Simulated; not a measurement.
## CoAs: reading a single point

```
Co As
1.0
     3.71840    0.00000    0.00000
    -1.85920    3.22023    0.00000
     0.00000    0.00000    4.85329
Co As
2 2
Direct
  0.00000 0.00000 0.00000
  0.00000 0.00000 0.50000
  0.33330 0.66670 0.25000
  0.66660 0.33330 0.75000
```

The numbers come from plane-wave PAW DFT: PBE, with U_eff = 3.57 eV on Co d (all-electron-ortho-atomic projectors), non-collinear spin, 420 eV, 6×6×4 Γ-centred k points, fermi-dirac occupations (width 0.1195 eV). Nothing was relaxed.

Magnetic state (reached from a saved solution, and it need not be the lowest): Co1 along (-0.38, -0.08, -0.92), Co2 along (-0.38, -0.08, -0.92).

Question: What happens at the Fermi level?

Answer: It is a metal, with about 1.8 states/eV a cell as the mean within 0.25 eV of the Fermi level, mostly As p (45 %) and Co d (45 %).

Question: Give the spin moments.

Answer: Co1 1.44, Co2 1.44 μB of spin moment in Bader basins; net size 2.43 μB a cell.

Question: Is the cell too large or too small?

Answer: The pressure is 5.7 GPa (compression positive), so with the atoms held at these fractions the cell would first expand.

Question: Are the atoms at rest?

Answer: Nearly at rest: the largest force is 0.002 eV/Å.

Origin: a known structure type with other elements, at an estimated volume, so it need not be a known compound. Caveats: the k mesh is coarse if the cell is a metal.

The run behind this (4 atoms in its input) took 2.7 min on 2 threads (processor not recorded). The program was a development build.
